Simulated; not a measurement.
## Calculated quadrupolar parameters for VO₂ under strain

The cell is a structure deposited in the COD, relaxed with PBE at fixed cell and then changed (z compressed by 3 %, ions relaxed).

```
CELL_PARAMETERS angstrom
9.39000 0.00000 0.00000
0.00000 2.93000 0.00000
0.00000 0.00000 4.74330
ATOMIC_POSITIONS crystal
V 0.13659 0.25000 0.08080
V 0.86341 0.75000 0.91920
V 0.36341 0.75000 0.58080
V 0.63659 0.25000 0.41920
O 0.77138 0.25000 0.14062
O 0.22862 0.75000 0.85938
O 0.72862 0.75000 0.64062
O 0.27138 0.25000 0.35938
O 0.97164 0.25000 0.78888
O 0.02836 0.75000 0.21112
O 0.52836 0.75000 0.28888
O 0.47164 0.25000 0.71112
```

Sites (sets of like atoms) are named by element and the number of their first atom in this list.

Computed with an electronic-structure code: DFT, PBE, plane waves and PAW, scalar-relativistic, collinear spin, 420 eV cutoff, Γ-centred 4×12×8 k-points, Fermi–Dirac smearing 0.05 eV. Start moments as typed (μB): 1 on each V, none on the rest.

C_Q = eQV_zz/h, which is 24.18 MHz for Q = 1 b and V_zz = 10²¹ V/m²; η = (V_xx − V_yy)/V_zz. Directions are in the Cartesian axes of the cell vectors above, for the atom listed; none is given where the gradient is under 0.02 or η is above 0.95.

(1) What field gradients does the calculation give at each kind of site?

Answers

(1) 

```json
{"site": "V", "first atom": "1", "first shell": "6 O at 1.83–2.08 Å", "V_zz (10²¹ V/m²)": "2.84", "η": "0.14", "direction of V_zz (x, y, z)": "-0.48 0.00 0.88"}
{"site": "O5", "first atom": "5", "first shell": "3 V at 1.83–2.00 Å", "V_zz (10²¹ V/m²)": "-2.35", "η": "0.06", "direction of V_zz (x, y, z)": "0.70 0.00 0.71"}
{"site": "O9", "first atom": "9", "first shell": "3 V at 1.89–2.08 Å", "V_zz (10²¹ V/m²)": "-0.97", "η": "0.80", "direction of V_zz (x, y, z)": "0.52 0.00 0.86"}
```

At O5 V_zz stands upright on the plane through its three neighbours (within 4°).

The run finds no gap above 0.1 eV (a metal, or nearly one), so the gradients can move by 10 % or more with the k-mesh. Semilocal functionals can leave a metal where correlation in the d or f shell opens a gap in the real compound, and that would change the values at and beside V. All moments are parallel here, as the start or the cell imposes; many such compounds order antiparallel, where fields and spin densities carried over to other atoms largely cancel. The magnetic order is the one that the run reached from its start moments, not necessarily the measured one.

Run time: the run behind this (12 atoms in its input) took 2.3 min (wall time) on 4 threads of Arm Neoverse V1, with a peak memory of 1.7 GiB. Launch command: `dft run input.yaml --threads 4 --pin off --max-ram 8192MiB --backend cpu --events-out ev --progress --plain --runs-dir out`. The host was shared with other jobs. The program was a development build.
